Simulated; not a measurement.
input.yaml

```yaml
crystal:
  lattice:
    - [0.0, 2.8394269867, 2.8394269867]
    - [2.8394269867, 0.0, 2.8394269867]
    - [2.8394269867, 2.8394269867, 0.0]
  atoms:
    - { symbol: Au, position: [0.125, 0.125, 0.125] }
    - { symbol: Au, position: [0.875, 0.875, 0.875] }
hamiltonian:
  xc: rpbe
  pseudopotentials:
    kind: paw
    paw:
      Au: "pseudopotentials/Au.paw"
basis:
  ecutwfc: 420
  fft_grid_basis: typed
kpoints:
  mp_grid: { grid: [10, 10, 10], shift: [0, 0, 0] }
magnetization:
  spin_polarized: false
scf:
  occupations: { method: fermi_dirac, width: 0.1 }
relax:
  max_steps: 60
  f_tol: 0.01
  cell: {}
output:
  write_density: true
  write_potential: true
  elf: true
  volumetric_format: npy
```

Output

```
Engine: dft, aarch64-unknown-linux-gnu
Pseudopotentials: kind: paw
Pseudopotential: Au, paw, valence charge 19, recommended cutoff 420 eV (normal) 
Functional definition: RPBE
  parameter kappa = 0.804
  parameter beta = 0.06672455060314922
  exchange = rpbe_x(kappa = kappa, mu = beta*pi^2/3)
  correlation = pbe_c(beta = beta)
Crystal: 2 atoms, lattice volume = 45.785 Å³
Basis set: ecut = 420 eV, 893 PW (Γ), exchange–correlation on 54×54×54 points (8 copies of the dense FFT grid, shifted against one another)
Bands: 23, of which v1, the nominal top of the filled ones, is band 19 counted from 1 (18 counted from 0)
Symmetry: 48 space group operations
Space group: Fd-3m (ITA 227), of the structure as read, at distance tolerance 3.6e-5 Å
k-points: 47 of 1000
Non-local potential: Au, projectors of the file, l = 0: 3, l = 1: 2, l = 2: 2, l = 3: 1
PAW form: soft (Blöchl's): semilocal exchange-correlation on the pseudo side does not see the compensation charge
PAW frozen core: Au, regenerated for the run's functional, and the local potential with it (the file was generated under x = pbe(κ = 0.804, μ = 0.2195149727645171), c = pbe(β = 0.06672455060314922))
PAW one-centre angular grid: Au, 590 points (default); XC on 64 Gauss nodes
Initial density: superposition of atomic densities (neutral atoms: chi_scale 0, normalization atom), corrected by the library's trained network
Initial wavefunctions: pseudopotential atomic-orbital guess
Functional: x = rpbe, c = pbe(β = 0.06672455060314922)
SCF iter   1: F=—  HF=-26324.781038 eV  |F-HF|=—  |Δ(HF+E_count)|=         —  Δρ=7.39e-3  dr2=2.76e-2  ethr=1.77e-3  ⟨swp⟩=6.4  Hψ=4740  notcnv=0
SCF iter   2: F=—  HF=-26324.776272 eV  |F-HF|=—  |Δ(HF+E_count)|=   4.77e-3  Δρ=2.93e-3  dr2=4.39e-3  ethr=7.27e-5  ⟨swp⟩=1.6  Hψ=1698  notcnv=0
SCF iter   3: F=—  HF=-26324.775809 eV  |F-HF|=—  |Δ(HF+E_count)|=   4.63e-4  Δρ=8.55e-4  dr2=3.44e-4  ethr=1.16e-5  ⟨swp⟩=2.0  Hψ=1537  notcnv=0
SCF iter   4: F=—  HF=-26324.775904 eV  |F-HF|=—  |Δ(HF+E_count)|=   9.48e-5  Δρ=2.33e-4  dr2=3.13e-5  ethr=9.04e-7  ⟨swp⟩=2.1  Hψ=1619  notcnv=0
SCF iter   5: F=—  HF=-26324.775914 eV  |F-HF|=—  |Δ(HF+E_count)|=   1.00e-5  Δρ=9.24e-5  dr2=5.14e-6  ethr=8.23e-8  ⟨swp⟩=2.0  Hψ=1542  notcnv=0
SCF iter   6: F=—  HF=-26324.775920 eV  |F-HF|=—  |Δ(HF+E_count)|=   5.97e-6  Δρ=2.26e-5  dr2=1.95e-7  ethr=1.35e-8  ⟨swp⟩=2.0  Hψ=1606  notcnv=0
SCF iter   7: F=-26324.775921 eV  HF=-26324.775921 eV  |F-HF|=5.16e-8  |Δ(HF+E_count)|=   1.06e-6  Δρ=5.09e-6  dr2=8.81e-9  ethr=2.63e-10  ⟨swp⟩=8.9  Hψ=6685  notcnv=0
SCF 1 converged in 7 iterations: F = -26324.775921 eV  dr2 = 8.81e-9
...
SCF iter   6: F=-26325.810032 eV  HF=-26325.810032 eV  |F-HF|=1.46e-11  |Δ(HF+E_count)|=  3.64e-12  Δρ=1.22e-7  dr2=7.54e-12  ethr=1.00e-12  ⟨swp⟩=5.0  Hψ=4268  notcnv=0
SCF 9 converged in 6 iterations: F = -26325.810032 eV  dr2 = 7.54e-12
relax step   9: F+E_penalty+E_count = -26325.81003151 eV  Δ(F+E_penalty+E_count) = -1.219e-4 eV  max|allowed force component| = 8.095e-17 eV/Å  Δτ_max = 0.0000 Å  P = -0.001 GPa  Ω = 61.481 Å³  stress off target by 1.04e-3 GPa  SCF on the basis re-selected at this cell (its energy is not comparable with the rows above)  (6 SCF iters)
basis re-selected at this cell: Δ(F+E_penalty+E_count) = -1.219e-4 eV, ΔP = -0.003 GPa vs the last step (what re-selecting the basis moved, of the pressure what is left beyond the Pulay correction that the steps carried, after the strain that the cell walked since its last selection, with what the two solves' SCF thresholds leave and, on support functions, any second-order correction that the steps lacked; it is no measure of the basis error at this ecutwfc). This SCF's stress stands 1.04e-3 GPa from its target on what of the cell is left free (relax.cell.stress_tol is 5.00e-2 GPa) and its largest allowed force component is 8.10e-17 eV/Å (relax.f_tol is 1.00e-2 eV/Å): within both
SCF converged after 6 iterations
Free energy (F): -26325.810032 eV
Harris-Foulkes:  -26325.810032 eV  (|F-HF|=1.46e-11)
Internal energy: -26325.786506 eV  (E = F + TS)
E sigma→0 (E₀):  -26325.798269 eV
Entropy (-TS):   -0.023526 eV (-11.763 meV/atom)
Fermi energy:    8.729452 eV
--- Per-component energies (eV) ---
  E_band       = -816.315268
  E_kinetic    = 1209.687797
  E_local      = -5730.646420  (includes V_loc(G=0)·N_el)
  E_nonlocal   = 147.913430
  E_hartree    = 2413.806225
  E_xc         = -454.096041
  E_vxc        = -546.294247  (∫ρ·V_xc dr)
  E_paw        = -19442.888823  (= ΣΔE_a)
  E_vpaw       = -724.591357  (= ΣTr[D̂ρ^β])
  E_aug_tail   = 0.002852  (compensation charges beyond the density's cutoff)
  E_ewald      = -4469.471116
  E_core_change = -0.094409  (= ΣΔE_core)
  E_smearing   = -0.023526  (= −TS)
  E_closure    = -0.000000  (closes the sum)
  Σ components = -26325.810032   (vs F -26325.810032, Δ=0.00e0)
--- Forces (eV/Å), atoms counted from 1 ---
  atom   1  Au    -0.00000000     0.00000000     0.00000000
  atom   2  Au     0.00000000    -0.00000000    -0.00000000
  max |Σ_I F_I| component: 1.85e-17 eV/Å
--- Stress (GPa, compression-positive) ---
       -0.001042       0.000000       0.000000
        0.000000      -0.001042       0.000000
        0.000000       0.000000      -0.001042
  P = ⅓ Tr σ = -0.0010 GPa (-0.010 kbar)
--- Band table (eV; the first three rows and the last of 47) ---
  k-point 0: bands = ["-95.4759", "-95.4552", "-47.0225", "-47.0225", "-47.0225", "-46.8944", "-46.8944", "-46.8944", "3.1528", "4.8774", "4.8774", "4.8774", "4.8877", "4.8877", "6.5347", "6.5347", "6.5347", "7.3915", "7.3915", "16.7772", "17.8349", "17.8349", "17.8349"]
  k-point 1: bands = ["-95.4756", "-95.4556", "-47.0235", "-47.0235", "-47.0215", "-46.8954", "-46.8933", "-46.8933", "3.2604", "4.7670", "4.7670", "4.8689", "5.0276", "5.0276", "6.5221", "6.5221", "6.5232", "7.3954", "7.3954", "15.4361", "17.2892", "17.2892", "17.3819"]
  k-point 2: bands = ["-95.4745", "-95.4566", "-47.0262", "-47.0262", "-47.0189", "-46.8981", "-46.8906", "-46.8906", "3.5560", "4.7069", "4.7069", "4.8472", "5.1520", "5.1520", "6.5138", "6.5138", "6.5330", "7.3955", "7.3955", "13.3350", "16.5003", "16.5003", "17.0869"]
  k-point 46: bands = ["-95.4656", "-95.4656", "-47.0432", "-47.0432", "-46.9588", "-46.9588", "-46.8737", "-46.8737", "4.5144", "4.5144", "4.8468", "4.8468", "5.7859", "5.7859", "6.0037", "6.0037", "7.6158", "7.6158", "8.9201", "8.9201", "11.7728", "11.7728", "19.0011"]
--- Relaxed structure (7 steps of the walk, 7 accepted, 2 SCFs on fresh bases) ---
  F+E_penalty+E_count = -26325.81003151 eV   max|allowed force component| = 8.095e-17 eV/Å   (the final SCF, on the basis selected at the relaxed cell)
  cell:  # Å, volume = 61.4810 Å³
    - [2.547686015763599e-34, 3.132590055002488, 3.132590055002488]
    - [3.132590055002488, -1.9617182325963825e-33, 3.132590055002488]
    - [3.132590055002488, 3.132590055002488, -3.515806702697957e-33]
  atoms:
    - { symbol: Au, position: [0.12499999999999999, 0.12499999999999999, 0.12499999999999999] }
    - { symbol: Au, position: [0.8749999999999998, 0.8749999999999998, 0.8749999999999998] }
```

Launched by

```sh
dft run input.yaml --threads 2 --pin off --max-ram 5120MiB --backend cpu --events-out ev --progress --plain --runs-dir out
```

On 2 threads of Arm Neoverse V1 (shared host) this took about 19 s of wall time and 27 s of CPU time.
